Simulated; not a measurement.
Two free-standing sheets computed with a plane-wave code: LiCl (honeycomb monolayer, relaxed with r2SCAN, a = 3.947 Å); PdTe2 (1T monolayer, relaxed with r2SCAN, a = 3.988 Å). These are one-electron levels of isolated sheets against the vacuum level; interface dipoles and quasiparticle corrections are left out. No spin polarisation and no zero-point or thermal terms; whether a cell exists isn't addressed.

```csv
level,LiCl valence top (eV),LiCl conduction bottom (eV),PdTe2 valence top (eV),PdTe2 conduction bottom (eV)
r2SCAN,-7.68,-0.88,-4.77,-4.44
HSE06,-8.29,-1.10,-4.85,-4.36
PBE0,-8.70,-0.80,-5.14,-4.13
```

Problem. Work out the band offsets of the pair with HSE06.

Solution. Valence offset: -4.85 − (-8.29) = 3.44 eV, with PdTe2 on top. Conduction offset: |-1.10 − (-4.36)| = 3.26 eV, with PdTe2 lower.

Problem. Which type of alignment is that, and where do carriers collect?

Solution. Type I: both edges of PdTe2 lie inside the gap of LiCl, so electrons and holes collect in PdTe2. All levels in the table give this type.

Problem. What is the lattice mismatch?

Solution. (3.988 − 3.947)/3.947 = +1.0 %, small enough for a commensurate stack with little strain.

Problem. Do the edges of PdTe2 straddle the water redox levels at pH 0, −4.44 and −5.67 eV?

Solution. The conduction bottom, -4.36 eV, lies 0.08 eV above H⁺/H₂, and the valence top, -4.85 eV, 0.82 eV above O₂/H₂O: no.

No spin-orbit coupling is included; it can move band edges with weight on the heavy atoms by tenths of an eV.

Where an edge lies off the special points, it is a point of the mesh or the k point where a search put PBE's edge or least direct gap, reused for the other functionals, whose own edges may lie a little apart.

The meshes of the hybrids are coarse, so their gaps aren't converged to the digits shown.

Timing: 12 timed runs behind this (inputs of 2 to 3 atoms) took 4.4 to 77 s of wall time each (median 24 s), on 2 threads of AMD EPYC 7R13 (Zen 3), plus one NVIDIA H100 GPU for 8 of the runs. For example: PBE band structure (2 runs), 4.4 to 9.5 s each on 2 threads; PBE0 single point (2 runs), 28 to 77 s each on one NVIDIA H100 GPU, with 2 threads. The times give a sense of scale, and aren't a controlled comparison. The hosts were shared, so the times are rough. The program was a development build.
